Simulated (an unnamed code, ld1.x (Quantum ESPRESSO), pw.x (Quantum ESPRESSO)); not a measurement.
**From atom to crystal: ultrasoft potential for Cu**

- Element: copper
- Generator: ld1.x (Quantum ESPRESSO) 7.5
- Type: ultrasoft
- Functional: PBE
- Relativity: scalar-relativistic
- Frozen core: [Ar]
- Valence charge: 11
- Reference configuration: 3d10 4s0 4p1
- Partial waves: 4s (bound, empty): rcut 1.90, rcutus 2.20 bohr; 4s channel at 4.85 Ry: rcut 1.90, rcutus 2.20 bohr; 4p (bound): rcut 1.80, rcutus 2.50 bohr; 4p channel at 0.25 Ry: rcut 1.80, rcutus 2.50 bohr; 3d (bound): rcut 1.00, rcutus 1.40 bohr; 3d channel at -0.2 Ry: rcut 1.00, rcutus 1.40 bohr
- Local potential: all-electron potential smoothed inside 1.10 bohr (lloc = -1)
- Core correction: a·sin(br)/r model core inside 0.80 bohr
- Augmentation charge: PSQ, radius 1.15 bohr

Atomic tests: cutoffs needed: 55 Ry and 100 Ry (the cutoffs (Ry, on a coarse ladder) from which the occupation-weighted sum of valence levels, in a spherical-Bessel basis at the reference potential, stays within 10 and 1 mRy of its value at 400 Ry); ghost test: ghost state, extra bound levels that the all-electron valence spectrum of the same l lacks: s at -92.0 eV; a true bound ghost makes a file unfit for plane-wave use (spherical-Bessel basis up to 400 Ry, 20 bohr box); largest excitation error: -435 meV (all-electron minus pseudo) for 3d8 4s0 4p0, out of 7 test configurations.

Crystal test: bcc Cu in pw.x 7.5, no spin, 16³ k-points, Fermi–Dirac smearing 0.01 Ry, cutoffs 120/900 Ry. The reference is all-electron LAPW (unnamed code) with the same functional, mesh and smearing; V0 and B0 come from Birch–Murnaghan fits to the pressures at five volumes. Errors are pseudo minus all-electron; Δ is the rms difference of the E(V) curves that follow from these fits, minima aligned, over ±6 % about the mean V0. Mesh and smearing are coarse, so the numbers serve the comparison and aren't converged zero-temperature values; the lattice is a test structure that the element need not adopt.

All-electron: a0 = 2.885 Å (V0 = 12.01 Å³/atom), B0 = 138.4 GPa.

**Question.** How far does the potential miss the all-electron equation of state?

**Answer.** mean pressure error (GPa): -28.97. The pressure does not cross zero within the volumes sampled, so no fit is given. The largest radius (2.50 bohr) exceeds half the bond length (2.36 bohr), so the spheres overlap, which is one possible source of error among others. This is a poor potential for the solid. Note: ghost state, extra bound levels that the all-electron valence spectrum of the same l lacks: s at -92.0 eV. A true bound ghost makes a file unfit for plane-wave use.

```tsv
V (Å³/atom)	P all-electron (GPa)	P pseudo (GPa)
11.418	7.97	-16.39
11.719	3.63	-23.31
12.019	-0.10	-29.42
12.319	-3.30	-34.60
12.620	-6.04	-38.98
```

**Question.** At the middle volume, how do free energy and pressure move when the wave cutoff is lowered (ecutrho held at 900 Ry)?

**Answer.**

```json
{"cutoff (Ry)": "54", "shift of F (meV/atom)": "+2652.9", "shift of P (GPa)": "-116.07"}
{"cutoff (Ry)": "72", "shift of F (meV/atom)": "+425.8", "shift of P (GPa)": "-32.64"}
{"cutoff (Ry)": "96", "shift of F (meV/atom)": "+8.0", "shift of P (GPa)": "-0.24"}
```

The run at the middle volume (145 k-points, 14 iterations) took about 74 s on one core of a shared host (Neoverse-V2, 96 threads, 742 GiB, load 59).
